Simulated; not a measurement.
Method: DFT PBE, scalar-relativistic, plane waves, PAW. All cells share a 420 eV cutoff and Γ-centred k meshes spaced about 0.3 Å⁻¹ or finer (0.25 for metals, 2π included). These runs have no spin polarisation.

Temperature and zero-point effects are left out.

Compare these two cells of Ti2BN, each relaxed at this level.

1.

```yaml
crystal:
  lattice:
    - [3.09228, 0.00000, 0.00000]
    - [0.00000, 3.09228, 0.00000]
    - [0.00000, 0.00000, 4.35688]
  atoms:
    - { symbol: Ti, position: [0.00000, 0.00000, 0.50000] }
    - { symbol: Ti, position: [0.50000, 0.50000, 0.00000] }
    - { symbol: B, position: [0.00000, 0.00000, 0.00000] }
    - { symbol: N, position: [0.50000, 0.50000, 0.50000] }
```

2.

```yaml
crystal:
  lattice:
    - [1.56989, -8.60841, 0.00000]
    - [1.56989, 8.60841, 0.00000]
    - [0.00000, 0.00000, 3.01532]
  atoms:
    - { symbol: Ti, position: [0.69264, 0.30735, 0.75000] }
    - { symbol: Ti, position: [0.07214, 0.92786, 0.25000] }
    - { symbol: Ti, position: [0.30735, 0.69264, 0.25000] }
    - { symbol: Ti, position: [0.92786, 0.07214, 0.75000] }
    - { symbol: B, position: [0.52719, 0.47281, 0.75000] }
    - { symbol: B, position: [0.47281, 0.52719, 0.25000] }
    - { symbol: N, position: [0.18895, 0.81105, 0.25000] }
    - { symbol: N, position: [0.81105, 0.18895, 0.75000] }
```

Question: Which is lower in energy, and by how much?

Answer: Cell 2 is lower, by 203 meV/atom. Cell 1 has space group P4/mmm (No. 123), 10.4 Å³/atom and no gap on its mesh; cell 2 has space group Cmcm (No. 63), 10.2 Å³/atom and no gap. Counting B or N atoms around Ti (for each partner element, those within 1.25 times its shortest distance or 1.15 times the sum of covalent radii, where it is the nearest in units of that sum or under 1.3; a plus sign parts groups by distance over the sum of covalent radii; a slash parts the counts of unlike sites), cell 1 has Ti 6 and cell 2 has Ti 5+1/7. Cell 2 holds B–B chains (shortest 1.77 Å); in cell 1 the shortest B–B distance is 3.09 Å. Both come from trial cells of a structure search.

Trial moments fell under 0.15 μB along the way in P4/mmm and Cmcm; another start might hold them. With atoms moved at random, cell 2 came back. Cell 1 had no clear such test and can be a saddle point.

Wall-clock times, where recorded: PBE cell relaxation (4 runs, 4 to 8 atoms), 16 s to 10 min each on one thread; PBE phonon run, 15 min on 3 threads. They ran on Intel Xeon at 2.5 GHz (Skylake/Cascade Lake). Launch command of the longest: `dft run input.yaml --threads 3 --pin off --max-ram 7680MiB --backend cpu --events-out ev --progress --plain --runs-dir out`. Each time covers all that its run computed. The hosts were shared, so the times are rough. The program was a development build.
